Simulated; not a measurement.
**NiMoP: a trial structure relaxed**

Where does NiMoP go from the start given, structure reported for this formula (P-62m, No. 189)?

Program: an electronic-structure code. Level of theory: DFT PBE, scalar-relativistic, plane waves, PAW. These are calculated values, not measurements.

The structure is hexagonal, space group P-62m (No. 189). Conventional cell: a = 5.861 Å, b = 5.861 Å, c = 3.704 Å, α = 90.00°, β = 90.00°, γ = 120.00°. Around Ni (site symmetry m2m) lie 4 P at 2.24 to 2.36 Å and 2 Ni at 2.54 Å. Around Mo (site symmetry m2m) lie 5 P at 2.42 to 2.56 Å and 6 Ni at 2.70 to 2.81 Å. P (site symmetry -6) has 3 Ni at 2.24 Å and 6 Mo at 2.56 Å in its first shell of neighbours. P (site symmetry -62m) is surrounded by 6 Ni at 2.36 Å and 3 Mo at 2.42 Å.

As a file:

```xyz
9
Lattice="5.8610 0.0000 0.0000 -2.9305 5.0758 0.0000 0.0000 0.0000 3.7040" Properties=species:S:1:pos:R:3 pbc="T T T"
Ni    1.4672    0.0000    0.0000
Ni    2.1969    3.8051    0.0000
Ni   -0.7336    1.2707    0.0000
Mo    3.4373    0.0000    1.8520
Mo    1.2118    2.0990    1.8520
Mo   -1.7186    2.9768    1.8520
P     0.0000    3.3838    0.0000
P     2.9305    1.6919    0.0000
P     0.0000    0.0000    1.8520
```

The structure above is the start of the run; the results belong to its end.

Formation energies count from the elements, computed with the same settings in runs not shown here.

| quantity | value |
| --- | --- |
| cell | a = 5.854 Å, b = 5.854 Å, c = 3.751 Å, α = 90.00°, β = 90.00°, γ = 120.00° |
| space group | P-62m (No. 189) |
| volume | 12.37 Å³/atom |
| gap on the mesh | none (metal) |
| formation energy from the elements | -0.575 eV/atom |

In words: The space group stayed P-62m, and from the first guess the volume went from 12.24 to 12.37 Å³/atom. With -0.58 eV/atom it lies under the elements, which doesn't yet make it stable against other compounds of them. A spin-polarised run here lost its starting moments, which speaks against magnetism, though one start doesn't rule it out.

**Question.** Which input and command would start the relaxation behind these results?

A: The one used for the relaxation. It is one of several that fit.

The input, input.yaml:

```yaml
crystal:
  lattice:
    - [5.8609978819, 0.0, 0.0]
    - [-2.9304989409, 5.0757730572, 0.0]
    - [0.0, 0.0, 3.704]
  atoms:
    - { symbol: Ni, position: [0.25034, 0.0, 0.0] }
    - { symbol: Ni, position: [0.74966, 0.74966, 0.0] }
    - { symbol: Ni, position: [0.0, 0.25034, 0.0] }
    - { symbol: Mo, position: [0.58647, 0.0, 0.5] }
    - { symbol: Mo, position: [0.41353, 0.41353, 0.5] }
    - { symbol: Mo, position: [0.0, 0.58647, 0.5] }
    - { symbol: P, position: [0.3333333333, 0.6666666667, 0.0] }
    - { symbol: P, position: [0.6666666667, 0.3333333333, 0.0] }
    - { symbol: P, position: [0.0, 0.0, 0.5] }
basis:
  ecutwfc: 420
kpoints:
  mp_grid: { grid: [6, 6, 10] }
hamiltonian:
  xc: pbe
scf:
  occupations: { method: gaussian, width: 0.1 }
output:
  forces: true
  stress: true
  eigenvalues: true
  write_density: true
  write_potential: true
  elf: true
  volumetric_format: npy
relax:
  adjacent_minimum: "off"
  f_tol: 0.01
  max_steps: 80
  cell: { stress_tol: 0.05 }
```

On the command line:

```sh
$ dft run input.yaml --threads 1 --pin off --max-ram 2560MiB --backend cpu --events-out ev --progress --plain --runs-dir out
```

Wall time of the runs with 9 atoms in the input: PBE single point, 1.8 min; PBE cell relaxation, 4.1 min. They ran on one thread of Arm Neoverse V2. The times give a sense of scale, and aren't a controlled comparison. The hosts were shared, so the times are rough. The program was a development build.
